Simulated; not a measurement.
Cu Kα1 powder pattern (kinematic, no thermal factors).
```json
{"2θ (°)": "19.43", "relative intensity": "40"}
{"2θ (°)": "23.99", "relative intensity": "100"}
{"2θ (°)": "27.73", "relative intensity": "25"}
{"2θ (°)": "34.09", "relative intensity": "35"}
{"2θ (°)": "34.90", "relative intensity": "46"}
{"2θ (°)": "39.45", "relative intensity": "10"}
{"2θ (°)": "42.03", "relative intensity": "24"}
{"2θ (°)": "45.07", "relative intensity": "41"}
{"2θ (°)": "48.02", "relative intensity": "17"}
{"2θ (°)": "51.03", "relative intensity": "5"}
{"2θ (°)": "52.28", "relative intensity": "12"}
{"2θ (°)": "54.38", "relative intensity": "20"}
{"2θ (°)": "56.36", "relative intensity": "7"}
{"2θ (°)": "60.20", "relative intensity": "13"}
{"2θ (°)": "60.83", "relative intensity": "4"}
{"2θ (°)": "60.89", "relative intensity": "5"}
{"2θ (°)": "61.42", "relative intensity": "6"}
{"2θ (°)": "63.83", "relative intensity": "9"}
{"2θ (°)": "65.69", "relative intensity": "12"}
{"2θ (°)": "70.27", "relative intensity": "5"}
{"2θ (°)": "71.60", "relative intensity": "5"}
{"2θ (°)": "72.68", "relative intensity": "4"}
{"2θ (°)": "73.70", "relative intensity": "4"}
{"2θ (°)": "75.45", "relative intensity": "4"}
{"2θ (°)": "77.13", "relative intensity": "1"}
{"2θ (°)": "80.45", "relative intensity": "3"}
{"2θ (°)": "80.92", "relative intensity": "8"}
{"2θ (°)": "81.01", "relative intensity": "7"}
{"2θ (°)": "81.07", "relative intensity": "5"}
{"2θ (°)": "82.14", "relative intensity": "5"}
{"2θ (°)": "83.32", "relative intensity": "2"}
{"2θ (°)": "83.70", "relative intensity": "4"}
{"2θ (°)": "85.39", "relative intensity": "3"}
{"2θ (°)": "87.48", "relative intensity": "12"}
```

The pattern is computed from a structure relaxed with DFT PBE, scalar-relativistic, plane waves, PAW. No spin polarisation. Its elements are S, Sn.

Give the structure.

SnS.
Space group I4_1md (No. 109). a = 3.786 Å, b = 3.786 Å, c = 18.259 Å, α = 90.00°, β = 90.00°, γ = 90.00°
```tsv
atom	site	symmetry	x	y	z
Sn	4a	2mm.	0.5000	0.5000	0.8289
S	4a	2mm.	0.0000	0.0000	0.1711
```

A pattern alone doesn't exclude other cells with like lines; this is the one computed.

It was reached by relaxing an invented guess, and it needn't be the stable form of this composition.

Wall time of the runs with 4 atoms in the input, where recorded: PBE single point, 11 min; PBE cell relaxation, 16 min. They ran on one thread of Arm Neoverse V1. Launch command: `dft run input.yaml --threads 1 --pin off --max-ram 2560MiB --backend cpu --events-out ev --progress --plain --runs-dir out`. Each time covers all that its run computed. The hosts were shared, so the times are rough. The program was a development build.
